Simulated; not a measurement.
input.yaml

```yaml
crystal:
  lattice:
    - [2.5537576109, 0.0, 0.0]
    - [-1.2768788055, 2.2116189662, 0.0]
    - [0.0, 0.0, 8.3405723573]
  atoms:
    - { symbol: Fe, position: [0.0, 0.0, 0.0] }
    - { symbol: Fe, position: [0.0, 0.0, 0.5] }
    - { symbol: Fe, position: [0.3333333333, 0.6666666667, 0.25] }
    - { symbol: Fe, position: [0.6666666667, 0.3333333333, 0.75] }
hamiltonian:
  xc: rpbe
  pseudopotentials:
    kind: paw
    paw:
      Fe: "pseudopotentials/Fe.paw"
basis:
  ecutwfc: 420
  fft_grid_basis: typed
kpoints:
  mp_grid: { grid: [14, 14, 4], shift: [0, 0, 0] }
magnetization:
  spin_polarized: false
scf:
  occupations: { method: fermi_dirac, width: 0.1 }
relax:
  max_steps: 60
  f_tol: 0.01
  cell: {}
```

Output

```
Engine: dft, x86_64-unknown-linux-gnu
Pseudopotentials: kind: paw
Pseudopotential: Fe, paw, valence charge 16, recommended cutoff 420 eV (normal) 
Functional definition: RPBE
  parameter kappa = 0.804
  parameter beta = 0.06672455060314922
  exchange = rpbe_x(kappa = kappa, mu = beta*pi^2/3)
  correlation = pbe_c(beta = beta)
Crystal: 4 atoms, lattice volume = 47.107 Å³
Basis set: ecut = 420 eV, 945 PW (Γ), exchange–correlation on 36×36×120 points (8 copies of the dense FFT grid, shifted against one another)
Bands: 39, of which v1, the nominal top of the filled ones, is band 32 counted from 1 (31 counted from 0)
Symmetry: 24 space group operations
Space group: P63/mmc (ITA 194), of the structure as read, at distance tolerance 3.6e-5 Å
k-points: 72 of 784
Non-local potential: Fe, projectors of the file, l = 0: 3, l = 1: 2, l = 2: 3, l = 3: 1
PAW form: soft (Blöchl's): semilocal exchange-correlation on the pseudo side does not see the compensation charge
PAW frozen core: Fe, regenerated for the run's functional, and the local potential with it (the file was generated under x = pbe(κ = 0.804, μ = 0.2195149727645171), c = pbe(β = 0.06672455060314922))
PAW one-centre angular grid: Fe, 590 points (default); XC on 64 Gauss nodes
Initial density: superposition of atomic densities (neutral atoms: chi_scale 0, normalization atom), corrected by the library's trained network
Initial wavefunctions: pseudopotential atomic-orbital guess
Functional: x = rpbe, c = pbe(β = 0.06672455060314922)
SCF iter   1: F=—  HF=-17939.913527 eV  |F-HF|=—  |Δ(HF+E_count)|=         —  Δρ=1.46e-2  dr2=1.08e-1  ethr=1.77e-3  ⟨swp⟩=5.2  Hψ=18876  notcnv=0  defer=122
automatic band count: the SCF goes on with 46 bands, as 39 were too few: the levels above may hold too much charge
SCF iter   2: F=—  HF=-17939.911655 eV  |F-HF|=—  |Δ(HF+E_count)|=   1.87e-3  Δρ=6.87e-3  dr2=2.74e-2  ethr=1.69e-4  ⟨swp⟩=1.0  Hψ=3890  notcnv=0  defer=135
SCF iter   3: F=—  HF=-17939.911214 eV  |F-HF|=—  |Δ(HF+E_count)|=   4.42e-4  Δρ=1.04e-3  dr2=8.43e-4  ethr=4.29e-5  ⟨swp⟩=1.0  Hψ=3138  notcnv=0  defer=135
SCF iter   4: F=—  HF=-17939.911213 eV  |F-HF|=—  |Δ(HF+E_count)|=   9.83e-7  Δρ=2.63e-4  dr2=2.91e-5  ethr=1.32e-6  ⟨swp⟩=1.1  Hψ=3193  notcnv=0  defer=135
SCF iter   5: F=—  HF=-17939.911262 eV  |F-HF|=—  |Δ(HF+E_count)|=   4.91e-5  Δρ=7.38e-5  dr2=1.18e-6  ethr=4.54e-8  ⟨swp⟩=2.2  Hψ=4163  notcnv=0  defer=135
SCF iter   6: F=—  HF=-17939.911262 eV  |F-HF|=—  |Δ(HF+E_count)|=   3.76e-8  Δρ=4.07e-5  dr2=8.84e-7  ethr=1.56e-10  ⟨swp⟩=4.8  Hψ=11598  notcnv=0
SCF iter   7: F=—  HF=-17939.911262 eV  |F-HF|=—  |Δ(HF+E_count)|=   2.94e-8  Δρ=2.47e-5  dr2=3.49e-7  ethr=1.38e-9  ⟨swp⟩=1.0  Hψ=3138  notcnv=0  defer=141
...
iter 6 did not close the SCF: its close was put off for the readings that it lacked (scf_convergence_deferred on its scf_iter line)
SCF iter   6: F=-17940.343567 eV  HF=-17940.343567 eV  |F-HF|=3.64e-12  |Δ(HF+E_count)|=  3.64e-12  Δρ=6.44e-8  dr2=1.25e-12  ethr=1.00e-12  ⟨swp⟩=1.0  Hψ=3312  notcnv=0
iter 7 did not close the SCF: its close was put off for the readings that it lacked (scf_convergence_deferred on its scf_iter line)
SCF iter   7: F=-17940.343567 eV  HF=-17940.343567 eV  |F-HF|=3.64e-12  |Δ(HF+E_count)|=    0.00e0  Δρ=1.21e-8  dr2=3.80e-14  ethr=1.00e-12  ⟨swp⟩=1.0  Hψ=3312  notcnv=0
iter 8 did not close the SCF: its close was put off for the readings that it lacked (scf_convergence_deferred on its scf_iter line)
SCF iter   8: F=-17940.343567 eV  HF=-17940.343567 eV  |F-HF|=3.64e-12  |Δ(HF+E_count)|=  3.64e-12  Δρ=3.11e-9  dr2=1.13e-15  ethr=1.00e-12  ⟨swp⟩=1.0  Hψ=3312  notcnv=0
SCF iter   9: F=-17940.343567 eV  HF=-17940.343567 eV  |F-HF|=3.64e-12  |Δ(HF+E_count)|=    0.00e0  Δρ=3.68e-10  dr2=1.58e-17  ethr=1.00e-12  ⟨swp⟩=1.2  Hψ=6993  notcnv=0
SCF 8 converged in 9 iterations: F = -17940.343567 eV  dr2 = 1.58e-17
relax step   8: F+E_penalty+E_count = -17940.34356678 eV  Δ(F+E_penalty+E_count) = -9.457e-6 eV  max|allowed force component| = 1.272e-17 eV/Å  Δτ_max = 0.0000 Å  P = +0.002 GPa  Ω = 41.930 Å³  stress off target by 1.69e-3 GPa  SCF on the basis re-selected at this cell (its energy is not comparable with the rows above)  (9 SCF iters)
basis re-selected at this cell: Δ(F+E_penalty+E_count) = -9.457e-6 eV, ΔP = -0.000 GPa vs the last step (what re-selecting the basis moved, of the pressure what is left beyond the Pulay correction that the steps carried, after the strain that the cell walked since its last selection, with what the two solves' SCF thresholds leave and, on support functions, any second-order correction that the steps lacked; it is no measure of the basis error at this ecutwfc). This SCF's stress stands 1.69e-3 GPa from its target on what of the cell is left free (relax.cell.stress_tol is 5.00e-2 GPa) and its largest allowed force component is 1.27e-17 eV/Å (relax.f_tol is 1.00e-2 eV/Å): within both
SCF converged after 9 iterations
Free energy (F): -17940.343567 eV
Harris-Foulkes:  -17940.343567 eV  (|F-HF|=3.64e-12)
Internal energy: -17940.113064 eV  (E = F + TS)
E sigma→0 (E₀):  -17940.228315 eV
Entropy (-TS):   -0.230503 eV (-57.626 meV/atom)
Fermi energy:    20.496962 eV
--- Per-component energies (eV) ---
  E_band       = -741.065691
  E_kinetic    = 1415.974250
  E_local      = -7838.944785  (includes V_loc(G=0)·N_el)
  E_nonlocal   = 851.640454
  E_hartree    = 3311.295420
  E_xc         = -476.977822
  E_vxc        = -613.878948  (∫ρ·V_xc dr)
  E_paw        = -5473.568329  (= ΣΔE_a)
  E_vpaw       = -1178.451087  (= ΣTr[D̂ρ^β])
  E_aug_tail   = 0.003585  (compensation charges beyond the density's cutoff)
  E_ewald      = -9729.343362
  E_core_change = -0.192476  (= ΣΔE_core)
  E_smearing   = -0.230503  (= −TS)
  E_closure    = 0.000000  (closes the sum)
  Σ components = -17940.343567   (vs F -17940.343567, Δ=0.00e0)
--- Forces (eV/Å), atoms counted from 1 ---
  atom   1  Fe    -0.00000000     0.00000000     0.00000000
  atom   2  Fe    -0.00000000     0.00000000     0.00000000
  atom   3  Fe     0.00000000     0.00000000     0.00000000
  atom   4  Fe    -0.00000000     0.00000000     0.00000000
  max |Σ_I F_I| component: 4.63e-18 eV/Å
--- Stress (GPa, compression-positive) ---
        0.001442       0.000000       0.000000
       -0.000000       0.001442       0.000000
        0.000000       0.000000       0.001690
  P = ⅓ Tr σ = 0.0015 GPa (0.015 kbar)
--- Relaxed structure (6 steps of the walk, 6 accepted, 2 SCFs on fresh bases) ---
  F+E_penalty+E_count = -17940.34356678 eV   max|allowed force component| = 1.272e-17 eV/Å   (the final SCF, on the basis selected at the relaxed cell)
  cell:  # Å, volume = 41.9301 Å³
    - [2.4684335146788303, 2.7903065655264283e-11, 0.0]
    - [-1.2342167573635796, 2.1377261312508233, 0.0]
    - [0.0, 0.0, 7.946076550302646]
  atoms:
    - { symbol: Fe, position: [-2.0696744439982963e-34, -3.469687698915344e-35, 7.137470996681455e-104] }
    - { symbol: Fe, position: [-3.1496734795841115e-34, -1.5171379547007802e-34, 0.5] }
    - { symbol: Fe, position: [0.3333333333333333, 0.6666666666666667, 0.25] }
    - { symbol: Fe, position: [0.6666666666666669, 0.33333333333333337, 0.75] }
```

The RPBE relaxation behind this (4 atoms in its input) took 40 s of wall time on 2 threads of Intel Xeon Platinum 8175M (Skylake/Cascade Lake). The host was shared with other jobs. The program was a development build.
